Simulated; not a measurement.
Below is a relaxed structure of HfF₄. The cell was found from a structure generator's guess, not taken from experiment.

These are results of DFT PBE, scalar-relativistic, plane waves, PAW, not measurements. Cutoff 420 eV, Γ-centred mesh, Gaussian smearing, no spin polarisation.

```cif
data_structure
_symmetry_space_group_name_H-M 'P 1'
_symmetry_Int_Tables_number 1
_cell_length_a 4.2054
_cell_length_b 4.2054
_cell_length_c 4.2054
_cell_angle_alpha 111.028
_cell_angle_beta 111.028
_cell_angle_gamma 106.401
_cell_volume 57.13
loop_
_atom_site_label
_atom_site_type_symbol
_atom_site_fract_x
_atom_site_fract_y
_atom_site_fract_z
_atom_site_occupancy
Hf1 Hf 0.50000 0.50000 0.00000 1
F1 F 0.60991 0.05796 0.00000 1
F2 F 0.05796 0.60991 0.00000 1
F3 F 0.39009 0.39009 0.44805 1
F4 F 0.94204 0.94204 0.55195 1
```

Formation energies are uncorrected and refer to the elements' standard structures at the same level (F₂ as a molecule).

Question: What space group does it have?

Answer: I-42m (No. 121). Conventional cell: a = 4.762 Å, c = 5.038 Å. Hf is surrounded by 4 F at 2.04 Å and 4 F at 2.26 Å; around F lie 1 Hf at 2.04 Å and 1 Hf at 2.26 Å.

Question: What is its formation energy per atom?

Answer: −3.643 eV/atom.

Question: Is it a metal?

Answer: No, the gap on the 8×8×8 mesh is 5.82 eV.

The last run used an 8×8×8 mesh for its 5-atom cell and Gaussian smearing of 0.02 eV. Spin–orbit coupling, which can matter for Hf, is left out. Kohn–Sham gaps at this level usually fall short of measured ones. Symmetry constrained the relaxation, so the result can be a saddle point. Another cell of the same search, in R3m, lies 33 meV/atom lower, so this cell isn't the stable form at this level.

Timing: 4 of the runs behind this (inputs of 5 atoms; 1 unconverged or failed) lasted 14 to 72 s of wall time each, on one thread of Arm Neoverse V2. Launch command: `dft run input.yaml --threads 1 --pin off --max-ram 2560MiB --backend cpu --events-out ev --progress --plain --runs-dir out`. The hosts were shared, so the times are rough. The program was a development build.
